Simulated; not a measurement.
MoS₂ in the borrowed ZrS2 type (No. 164): a relaxation of cell and atoms (PBEsol). It starts from a supercell of the PBEsol minimum, slightly strained and with each coordinate displaced at random by about 0.06 Å.

```yaml
crystal:
  lattice:
    - [6.2104964797, -0.0658300497, 0.0016809205]
    - [-3.1622587352, 5.494401979, -0.0155511525]
    - [0.0016152957, -0.0163232767, 6.0471891059]
  atoms:
    - { symbol: Mo, position: [0.0082830006, 0.0080151034, -0.0059356344] }
    - { symbol: S, position: [0.3484745134, 0.1780003981, 0.7633718567] }
    - { symbol: S, position: [0.1620190284, 0.3145786338, 0.267962282] }
    - { symbol: Mo, position: [-0.0210696194, 0.490150397, -0.003208736] }
    - { symbol: S, position: [0.3273057758, 0.655643218, 0.747193917] }
    - { symbol: S, position: [0.1584291168, 0.8392037688, 0.2691417542] }
    - { symbol: Mo, position: [0.5115643022, 0.00601455, -0.0016572771] }
    - { symbol: S, position: [0.8381291116, 0.1742901041, 0.7220373695] }
    - { symbol: S, position: [0.6578353725, 0.3368675378, 0.2713777699] }
    - { symbol: Mo, position: [0.5000151756, 0.5005846001, -0.0054428087] }
    - { symbol: S, position: [0.8453338387, 0.6864296109, 0.739127731] }
    - { symbol: S, position: [0.6649145251, 0.85724131, 0.2571201573] }
kpoints:
  mp_grid: { grid: [6, 6, 4] }
hamiltonian:
  xc: pbesol
scf:
  occupations: { method: fermi_dirac, width: 0.05 }
relax:
  f_tol: 0.01
  cell: {}
  max_steps: 120
output:
  write_density: true
  write_potential: true
  elf: true
  volumetric_format: npy
```

Of the 14 recorded frames of the trajectory, 13 are shown, each with fractional positions and then forces in eV/Å along x, y and z. The last, and any step after a large change of cell, is solved on a basis re-selected at its cell; pressure is positive in compression.

Step 1: energy 0.0 meV/atom from step 1, largest force component 2.880 eV/Å, pressure +3.11 GPa; a = 6.211 Å, b = 6.339 Å, c = 6.047 Å, α = 90.28°, β = 89.97°, γ = 120.53°
```
Mo 0.0083 0.0080 0.9941    -1.522   0.183   1.208
S  0.3485 0.1780 0.7634    -0.170  -0.424  -2.880
S  0.1620 0.3146 0.2680    -0.464   1.369  -0.390
Mo 0.9789 0.4902 0.9968     0.058  -0.732   0.822
S  0.3273 0.6556 0.7472    -0.319   0.759  -0.452
S  0.1584 0.8392 0.2691     0.473  -0.450  -0.937
Mo 0.5116 0.0060 0.9983     0.284   0.776   0.400
S  0.8381 0.1743 0.7220    -0.105  -0.238   0.532
S  0.6578 0.3369 0.2714     0.199   0.064  -0.261
Mo 0.5000 0.5006 0.9946     0.792   0.770   1.992
S  0.8453 0.6864 0.7391    -0.076  -0.965  -0.481
S  0.6649 0.8572 0.2571     0.850  -1.112   0.446
```

Step 2: energy -82.0 meV/atom from step 1, largest force component 1.296 eV/Å, pressure +0.11 GPa; a = 6.381 Å, b = 6.217 Å, c = 6.111 Å, α = 90.24°, β = 89.07°, γ = 119.09°
```
Mo 0.9994 0.0139 0.9981    -1.296   0.369   0.529
S  0.3357 0.1709 0.7489     0.104  -0.088  -0.225
S  0.1662 0.3448 0.2582     0.101  -0.309  -0.180
Mo 0.9711 0.4766 0.9980    -0.381  -0.915   0.172
S  0.3325 0.6699 0.7630    -0.167   0.046  -0.101
S  0.1648 0.8294 0.2405    -0.043   0.354  -0.044
Mo 0.5264 0.0226 0.0045     0.421   1.149  -0.042
S  0.8307 0.1673 0.7265     0.141  -0.051   0.041
S  0.6687 0.3428 0.2763    -0.152  -0.252  -0.227
Mo 0.5048 0.4957 0.0023     0.990  -0.123   0.206
S  0.8353 0.6731 0.7460    -0.069  -0.101  -0.186
S  0.6656 0.8400 0.2589     0.352  -0.078   0.059
```

Step 3: energy -96.0 meV/atom from step 1, largest force component 0.754 eV/Å, pressure +0.58 GPa; a = 6.334 Å, b = 6.309 Å, c = 6.149 Å, α = 90.44°, β = 89.16°, γ = 119.22°
```
Mo 0.9824 0.0203 0.9965    -0.113   0.040   0.387
S  0.3304 0.1674 0.7465     0.316   0.179   0.600
S  0.1665 0.3508 0.2517     0.222  -0.688   0.203
Mo 0.9570 0.4603 0.0000     0.274   0.605  -0.280
S  0.3386 0.6760 0.7818    -0.159  -0.186  -0.113
S  0.1647 0.8324 0.2155    -0.073   0.313   0.365
Mo 0.5464 0.0420 0.0064    -0.592  -0.563  -0.264
S  0.8308 0.1703 0.7171     0.159  -0.023   0.270
S  0.6689 0.3380 0.2875    -0.219  -0.086  -0.352
Mo 0.5170 0.4900 0.0091     0.261  -0.143  -0.754
S  0.8366 0.6693 0.7472    -0.197   0.077   0.122
S  0.6620 0.8303 0.2617     0.122   0.473  -0.183
```

Step 4: energy -106.8 meV/atom from step 1, largest force component 0.493 eV/Å, pressure -0.73 GPa; a = 6.359 Å, b = 6.373 Å, c = 6.142 Å, α = 90.59°, β = 89.25°, γ = 119.52°
```
Mo 0.9847 0.0191 0.9999    -0.493   0.226   0.199
S  0.3330 0.1678 0.7509     0.151   0.096   0.167
S  0.1680 0.3440 0.2532    -0.079  -0.201   0.040
Mo 0.9634 0.4673 0.0006     0.039  -0.256  -0.025
S  0.3348 0.6712 0.7746    -0.069  -0.037   0.020
S  0.1641 0.8372 0.2247     0.066  -0.042   0.100
Mo 0.5372 0.0335 0.0038     0.090   0.339  -0.074
S  0.8331 0.1702 0.7234     0.064  -0.008   0.039
S  0.6642 0.3362 0.2789    -0.039  -0.014  -0.101
Mo 0.5163 0.4926 0.0041     0.285  -0.177  -0.370
S  0.8390 0.6726 0.7483    -0.093  -0.054   0.083
S  0.6633 0.8353 0.2587     0.076   0.128  -0.079
```

Step 5: energy -109.4 meV/atom from step 1, largest force component 0.243 eV/Å, pressure -0.14 GPa; a = 6.363 Å, b = 6.342 Å, c = 6.106 Å, α = 90.79°, β = 89.10°, γ = 119.27°
```
Mo 0.9822 0.0207 0.0019    -0.227   0.116   0.083
S  0.3329 0.1665 0.7507     0.082   0.038   0.055
S  0.1676 0.3423 0.2563    -0.085  -0.038  -0.006
Mo 0.9635 0.4659 0.0011     0.095  -0.080   0.020
S  0.3328 0.6702 0.7731     0.003  -0.024   0.047
S  0.1659 0.8388 0.2263     0.027  -0.072   0.000
Mo 0.5388 0.0355 0.0023     0.067   0.109   0.010
S  0.8343 0.1699 0.7210     0.030  -0.025  -0.007
S  0.6636 0.3368 0.2792    -0.020   0.035   0.005
Mo 0.5172 0.4915 0.0019     0.044  -0.044  -0.243
S  0.8384 0.6721 0.7477    -0.026  -0.046   0.050
S  0.6640 0.8369 0.2595     0.008   0.030  -0.015
```

Step 6 (rejected): energy -109.1 meV/atom from step 1, largest force component 0.485 eV/Å, pressure -0.17 GPa; a = 6.355 Å, b = 6.369 Å, c = 6.091 Å, α = 91.54°, β = 88.59°, γ = 119.42°
```
Mo 0.9883 0.0288 0.0018    -0.485  -0.081   0.052
S  0.3357 0.1623 0.7471    -0.030  -0.016   0.150
S  0.1641 0.3446 0.2640     0.085  -0.037  -0.011
Mo 0.9706 0.4638 0.0020     0.106  -0.222   0.141
S  0.3346 0.6691 0.7687    -0.018   0.016   0.039
S  0.1640 0.8401 0.2253     0.020   0.032   0.027
Mo 0.5399 0.0355 0.0039     0.246  -0.006  -0.279
S  0.8375 0.1666 0.7201    -0.095   0.018  -0.031
S  0.6610 0.3417 0.2764     0.034   0.076  -0.019
Mo 0.5031 0.4864 0.9995     0.108   0.173  -0.162
S  0.8391 0.6689 0.7552     0.008  -0.021  -0.013
S  0.6632 0.8391 0.2572     0.020   0.068   0.106
```

Step 8: energy -113.1 meV/atom from step 1, largest force component 0.334 eV/Å, pressure -0.12 GPa; a = 6.395 Å, b = 6.421 Å, c = 6.003 Å, α = 91.38°, β = 88.75°, γ = 119.74°
```
Mo 0.9789 0.0305 0.0056     0.159  -0.330  -0.075
S  0.3334 0.1577 0.7524    -0.132   0.031  -0.002
S  0.1657 0.3422 0.2698     0.109   0.107  -0.025
Mo 0.9764 0.4572 0.0037    -0.100   0.156   0.100
S  0.3326 0.6715 0.7631     0.114  -0.041  -0.018
S  0.1637 0.8394 0.2225    -0.027   0.100  -0.039
Mo 0.5467 0.0337 0.0047     0.091  -0.324   0.051
S  0.8372 0.1662 0.7143    -0.053   0.060  -0.013
S  0.6603 0.3474 0.2718     0.130  -0.078   0.004
Mo 0.5003 0.4917 0.9892    -0.149   0.334   0.102
S  0.8441 0.6703 0.7576    -0.095   0.028  -0.004
S  0.6620 0.8391 0.2663    -0.046  -0.044  -0.081
```

Step 9: energy -114.2 meV/atom from step 1, largest force component 0.257 eV/Å, pressure -0.33 GPa; a = 6.424 Å, b = 6.427 Å, c = 5.970 Å, α = 90.80°, β = 89.19°, γ = 119.93°
```
Mo 0.9759 0.0255 0.0064     0.021   0.093  -0.071
S  0.3319 0.1584 0.7561    -0.070   0.076  -0.069
S  0.1685 0.3427 0.2677     0.037   0.033   0.001
Mo 0.9749 0.4581 0.0038     0.108  -0.107   0.086
S  0.3301 0.6724 0.7607     0.143   0.021  -0.040
S  0.1648 0.8385 0.2241    -0.009   0.062  -0.046
Mo 0.5481 0.0284 0.0062    -0.117  -0.076   0.031
S  0.8355 0.1681 0.7139     0.011   0.000   0.005
S  0.6605 0.3456 0.2706     0.126  -0.116   0.002
Mo 0.5035 0.4984 0.9860    -0.173   0.155   0.257
S  0.8441 0.6741 0.7544    -0.047  -0.051  -0.026
S  0.6634 0.8366 0.2713    -0.031  -0.089  -0.131
```

Step 10: energy -115.6 meV/atom from step 1, largest force component 0.098 eV/Å, pressure +0.89 GPa; a = 6.389 Å, b = 6.390 Å, c = 5.956 Å, α = 90.42°, β = 89.64°, γ = 120.02°
```
Mo 0.9773 0.0269 0.0045     0.061  -0.032  -0.027
S  0.3305 0.1625 0.7551     0.019  -0.012  -0.034
S  0.1709 0.3412 0.2716    -0.031  -0.027   0.039
Mo 0.9773 0.4581 0.0044    -0.007   0.073  -0.006
S  0.3306 0.6729 0.7554    -0.002   0.003  -0.045
S  0.1661 0.8381 0.2235    -0.015   0.016   0.098
Mo 0.5460 0.0270 0.0044    -0.070  -0.046  -0.011
S  0.8344 0.1690 0.7117    -0.011   0.014   0.009
S  0.6635 0.3408 0.2720     0.023  -0.008   0.007
Mo 0.5001 0.5038 0.9917     0.001  -0.010  -0.019
S  0.8411 0.6732 0.7555     0.030  -0.017  -0.056
S  0.6634 0.8335 0.2714     0.001   0.046   0.045
```

Step 11: energy -115.8 meV/atom from step 1, largest force component 0.168 eV/Å, pressure -0.47 GPa; a = 6.421 Å, b = 6.420 Å, c = 5.956 Å, α = 90.04°, β = 89.95°, γ = 120.02°
```
Mo 0.9772 0.0266 0.0030     0.051  -0.034   0.152
S  0.3308 0.1644 0.7554    -0.008  -0.010   0.041
S  0.1699 0.3388 0.2709     0.003   0.004  -0.038
Mo 0.9775 0.4586 0.0039     0.007   0.048   0.057
S  0.3306 0.6735 0.7550    -0.006   0.000   0.072
S  0.1665 0.8375 0.2264     0.009  -0.006  -0.168
Mo 0.5455 0.0264 0.0037    -0.038  -0.025   0.084
S  0.8336 0.1707 0.7131    -0.007   0.001  -0.099
S  0.6647 0.3391 0.2705     0.000   0.000   0.009
Mo 0.5002 0.5041 0.9930    -0.012   0.019  -0.119
S  0.8397 0.6733 0.7549     0.001   0.009   0.068
S  0.6651 0.8340 0.2712     0.001  -0.006  -0.060
```

Step 12: energy -116.1 meV/atom from step 1, largest force component 0.020 eV/Å, pressure -0.03 GPa; a = 6.415 Å, b = 6.415 Å, c = 5.949 Å, α = 90.01°, β = 89.99°, γ = 120.00°
```
Mo 0.9773 0.0268 0.0044    -0.006   0.003  -0.012
S  0.3301 0.1638 0.7554     0.000   0.001   0.003
S  0.1708 0.3393 0.2712     0.005   0.006   0.002
Mo 0.9773 0.4583 0.0044     0.000  -0.010  -0.010
S  0.3301 0.6739 0.7555    -0.003   0.003  -0.002
S  0.1667 0.8373 0.2243     0.001  -0.002  -0.001
Mo 0.5457 0.0267 0.0044     0.008   0.006  -0.010
S  0.8335 0.1706 0.7122     0.001   0.000   0.020
S  0.6646 0.3393 0.2712    -0.005   0.003   0.005
Mo 0.5001 0.5039 0.9912     0.000  -0.002  -0.002
S  0.8402 0.6739 0.7554     0.001   0.002   0.002
S  0.6647 0.8332 0.2712    -0.002  -0.009   0.004
```

Step 13: energy -116.1 meV/atom from step 1, largest force component 0.003 eV/Å, pressure 0.00 GPa; a = 6.414 Å, b = 6.414 Å, c = 5.947 Å, α = 90.00°, β = 90.00°, γ = 120.00°
```
Mo 0.9773 0.0267 0.0044    -0.001   0.000  -0.001
S  0.3300 0.1638 0.7554     0.000   0.001  -0.001
S  0.1710 0.3394 0.2713     0.000   0.000   0.000
Mo 0.9773 0.4583 0.0044     0.000  -0.002   0.000
S  0.3300 0.6740 0.7554     0.000   0.000  -0.001
S  0.1668 0.8373 0.2243     0.000   0.000  -0.001
Mo 0.5457 0.0267 0.0044     0.002   0.001   0.000
S  0.8335 0.1706 0.7122    -0.001   0.000   0.003
S  0.6646 0.3394 0.2713     0.001   0.000   0.001
Mo 0.5001 0.5039 0.9911     0.000   0.000   0.000
S  0.8403 0.6740 0.7554    -0.001  -0.001   0.000
S  0.6646 0.8330 0.2713     0.000   0.001   0.000
```

Step 14: energy -116.2 meV/atom from step 1, largest force component 0.004 eV/Å, pressure 0.00 GPa; a = 6.414 Å, b = 6.414 Å, c = 5.947 Å, α = 90.00°, β = 90.00°, γ = 120.00°
```
Mo 0.9773 0.0267 0.0044    -0.001   0.000  -0.001
S  0.3300 0.1638 0.7554     0.000   0.001  -0.001
S  0.1710 0.3394 0.2713    -0.001   0.000   0.000
Mo 0.9773 0.4583 0.0044     0.000  -0.002   0.000
S  0.3300 0.6740 0.7554     0.001   0.000  -0.001
S  0.1668 0.8373 0.2243     0.000   0.000  -0.001
Mo 0.5457 0.0267 0.0044     0.002   0.001   0.000
S  0.8335 0.1706 0.7122    -0.001   0.000   0.004
S  0.6646 0.3394 0.2713     0.001   0.000   0.001
Mo 0.5001 0.5039 0.9911     0.000   0.000   0.000
S  0.8403 0.6740 0.7554    -0.001  -0.001   0.000
S  0.6646 0.8330 0.2713     0.000   0.001   0.000
```

In 13 steps the volume changed by +3.3 %; between the first SCF and the last, each on a basis chosen for its cell, the energy fell by 116 meV an atom. Final cell: space group P3m1 (No. 156), trigonal; a = 6.414 Å, c = 5.947 Å in the conventional setting, 17.66 Å³ an atom. Mo has 6 S at 2.36–2.48 Å and 2 Mo at 2.77 Å; S has 3 Mo at 2.35–2.47 Å; S has 3 Mo at 2.36–2.47 Å; S has 3 Mo at 2.48 Å; S has 3 Mo at 2.36 Å; Mo has 6 S at 2.35–2.47 Å.

Wall time 2.4 min on 1 × NVIDIA H100 80GB HBM3 with 2 threads of AMD EPYC 7R13 Processor (Zen 3), with other jobs on the host, load about 1.4 per core; peak host memory 1.1 GiB.

The cell comes from a prototype generator: it can be a known phase or a hypothetical one. Spin polarisation is off.

Where bands overlap the cell is a metal at that level, and these k meshes limit energies, forces and stress. Overlaps of a few tenths of an eV in semilocal functionals can be an artefact that a hybrid or GW lifts.
